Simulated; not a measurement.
Input and command of a plane-wave DFT calculation:

```yaml
crystal:
  lattice:
    - [0.0, 2.7108554668, 2.7108554668]
    - [5.4217109336, 2.7108554668, 2.7108554668]
    - [5.4217109336, 5.4217109336, 0.0]
  atoms:
    - { symbol: Mo, position: [1.0, 0.0, 0.0], spin: 2.0 }
    - { symbol: P, position: [0.25, 0.25, 0.0] }
    - { symbol: Mo, position: [1.0, 0.0, 0.5], spin: -2.0 }
    - { symbol: P, position: [0.25, 0.25, 0.5] }
basis:
  ecutwfc: 420
kpoints:
  mp_grid: { grid: [14, 14, 7] }
hamiltonian:
  xc: pbe
scf:
  occupations: { method: gaussian, width: 0.1 }
  lower_state_search: "off"
output:
  forces: true
  stress: true
  eigenvalues: true
  populations: true
  write_density: true
  write_potential: true
  elf: true
  volumetric_format: npy
magnetization:
  spin_polarized: true
```

```bash
dft run input.yaml --threads 1 --pin off --max-ram 2560MiB --backend cpu --events-out ev --progress --plain --runs-dir out
```

Processor: AMD EPYC (Zen 3), 1 thread, on a host shared with other jobs.

**Question.** Estimate time, memory and problem size.

**Answer.** About 3 min on 1 thread of AMD EPYC (Zen 3), on a shared host, peak memory 0.62 GiB. It solves 26 bands at 144 k points (the mesh reduced by the symmetry that the task leaves, which can be less than the crystal's) with about 1539 plane waves, in 17 SCF iterations.
